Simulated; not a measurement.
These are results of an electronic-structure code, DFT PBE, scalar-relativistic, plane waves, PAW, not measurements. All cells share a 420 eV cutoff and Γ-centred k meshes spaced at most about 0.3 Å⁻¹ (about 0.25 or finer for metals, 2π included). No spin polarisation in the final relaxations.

All energies are static (0 K, no zero-point motion).

Two relaxed structures of Ga2SnTe2:

A.

```
CELL_PARAMETERS angstrom
5.48972 0.00000 0.00000
0.00000 5.48972 0.00000
0.00000 0.00000 6.07526
ATOMIC_POSITIONS crystal
Ga 0.00000 0.50000 0.50000
Ga 0.50000 0.00000 0.50000
Sn 0.00000 0.00000 0.50000
Te 0.50000 0.50000 0.25150
Te 0.50000 0.50000 0.74850
```

B.

```
CELL_PARAMETERS angstrom
4.07171 0.00000 0.00000
-2.03585 3.52620 0.00000
0.00000 0.00000 20.83345
ATOMIC_POSITIONS crystal
Ga 0.33333 0.66667 0.40808
Ga 0.66667 0.33333 0.90808
Ga 0.33333 0.66667 0.09192
Ga 0.66667 0.33333 0.59192
Sn 0.00000 0.00000 0.50000
Sn 0.00000 0.00000 0.00000
Te 0.66667 0.33333 0.33961
Te 0.33333 0.66667 0.83961
Te 0.66667 0.33333 0.16039
Te 0.33333 0.66667 0.66039
```

Task: Which is lower in energy, and by how much?

Result: B is lower, by 209 meV/atom. A has space group P4/mmm (No. 123), 36.6 Å³/atom and no gap on its mesh; B has space group P6_3/mmc (No. 194), 29.9 Å³/atom and no gap. Counting Te atoms around Ga and Sn (those within 1.25 times the shortest such distance or 1.15 times the sum of covalent radii; the shortest distance is added where it is long for a bond), A has Ga 4 from 3.1 Å, Sn 8 from 4.2 Å and B has Ga 3, Sn 6 from 4.1 Å. A holds Te–Te chains (shortest 3.02 Å); in B the shortest Te–Te distance is 3.73 Å. Both come from invented guesses.

Weakly bound directions are ill-defined at this level, which has no dispersion term (P6_3/mmc), and this can change margins and order among such cells. Spin–orbit coupling, which can matter for Te, is left out. Cells relaxed within their symmetry can be saddle points.

Cost: of two of the runs behind this (PBE cell relaxation; inputs of 5 to 10 atoms), the shorter took 64 s of wall time and the longer 3.5 min, on one thread of Intel Xeon 6975P-C (Granite Rapids). Launch command: `dft run input.yaml --threads 1 --pin off --max-ram 2560MiB --backend cpu --events-out ev --progress --plain --runs-dir out`. The hosts were shared, so the times are rough. The program was a development build.
